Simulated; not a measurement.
Method: DFT PBE, scalar-relativistic, plane waves, PAW. Cutoff 420 eV, Γ-centred meshes of about 0.25 Å⁻¹ or finer for metals and 0.3 Å⁻¹ for insulators (2π included), Gaussian smearing. These runs have no spin polarisation.

This relaxed Cu2PbS4 cell comes from a structure search over trial cells.

```cif
data_structure
_symmetry_space_group_name_H-M 'P-42m'
_symmetry_Int_Tables_number 111
_cell_length_a 5.2513
_cell_length_b 5.2513
_cell_length_c 5.6566
_cell_angle_alpha 90.000
_cell_angle_beta 90.000
_cell_angle_gamma 90.000
_cell_volume 155.99
loop_
_atom_site_label
_atom_site_type_symbol
_atom_site_symmetry_multiplicity
_atom_site_Wyckoff_symbol
_atom_site_fract_x
_atom_site_fract_y
_atom_site_fract_z
_atom_site_occupancy
Cu1 Cu 2 e 0.50000 0.00000 0.00000 1
Pb1 Pb 1 c 0.00000 0.00000 0.50000 1
S1 S 4 n 0.72010 0.72010 0.22617 1
```

Task: Is this structure dynamically stable?

Result: As far as tested, yes. The phonons at Γ show no imaginary mode. (Phonon run: 6×6×6 k mesh, Gaussian smearing of 0.10 eV.) After random moves of the atoms it relaxes back. Other q points weren't tested. The optical modes at Γ run from 64 to 294 cm⁻¹. Cu has 4 S at 2.27 Å; Pb has 4 S at 2.59 Å; around S lie 2 Cu at 2.27 Å and 1 Pb at 2.59 Å.

These runs have no spin–orbit coupling, which can matter for Pb. No Hubbard U is applied to the 3d shell of Cu. Phonons of metals hang on the k mesh and the smearing.

Wall times, where recorded: PBE cell relaxation (7 atoms), 99 s on one thread; PBE phonon run, 1.8 min on 3 threads. They ran on AMD EPYC 9R45 (Zen 5). Launch command of the longer: `dft run input.yaml --threads 3 --pin off --max-ram 7680MiB --backend cpu --events-out ev --progress --plain --runs-dir out`. The times give a sense of scale, and aren't a controlled comparison. The hosts were shared, so the times are rough. The program was a development build.
